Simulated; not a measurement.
## Stability checks on a candidate for NbMo3S8

The structure comes from a generated guess, relaxed at this level; another structure or a mixture of phases may lie lower.

Level of theory: DFT PBE, scalar-relativistic, plane waves, PAW. Cutoff 420 eV, Γ-centred 12×12×2 mesh (12-atom cell), Gaussian smearing of 0.10 eV, no spin polarisation.

```cif
data_structure
_symmetry_space_group_name_H-M 'P-3m1'
_symmetry_Int_Tables_number 164
_cell_length_a 3.2559
_cell_length_b 3.2559
_cell_length_c 26.6870
_cell_angle_alpha 90.000
_cell_angle_beta 90.000
_cell_angle_gamma 120.000
_cell_volume 245.00
loop_
_atom_site_label
_atom_site_type_symbol
_atom_site_symmetry_multiplicity
_atom_site_Wyckoff_symbol
_atom_site_fract_x
_atom_site_fract_y
_atom_site_fract_z
_atom_site_occupancy
Nb1 Nb 1 a 0.00000 0.00000 0.00000 1
Mo1 Mo 2 c 0.00000 0.00000 0.74970 1
Mo2 Mo 1 b 0.00000 0.00000 0.50000 1
S1 S 2 d 0.33333 0.66667 0.80775 1
S2 S 2 d 0.33333 0.66667 0.05972 1
S3 S 2 d 0.33333 0.66667 0.30840 1
S4 S 2 d 0.33333 0.66667 0.55808 1
```

The zero of energy is the elements' standard structures at the same level; no fitted shifts are applied.

Question: These tests were run: energy against the elements; phonons at Γ. What do they show?

Answer:

```csv
test,result
energy against the elements,−0.70 eV/atom
phonons at Γ,lowest optical mode 5 cm⁻¹
```

It fails none of these tests. Whether a mixture of other phases lies lower isn't tested here. Phonons away from Γ weren't computed.

Weakly bound directions are ill-defined at this level, which has no dispersion term. An odd number of electrons in the primitive cell allows no gap without spin; a larger cell or a magnetic state could open one. The reference form of S is held partly by dispersion forces, which this level lacks. The run for the phonons used a 12×12×2 k mesh and Fermi–Dirac smearing of 0.15 eV.

Wall time of the runs, where recorded: PBE single point (12 atoms), 17 s; PBE cell relaxation (2 runs, 12 atoms), 79 to 86 s each; PBE phonon run, 19 min. They ran on 4 threads of Intel Xeon at 2.5 GHz (Skylake/Cascade Lake). Launch command: `dft run input.yaml --threads 4 --pin off --max-ram 8192MiB --backend cpu --events-out ev --progress --plain --runs-dir out`. This isn't a like-for-like benchmark. The hosts were shared, and the program was a development build.
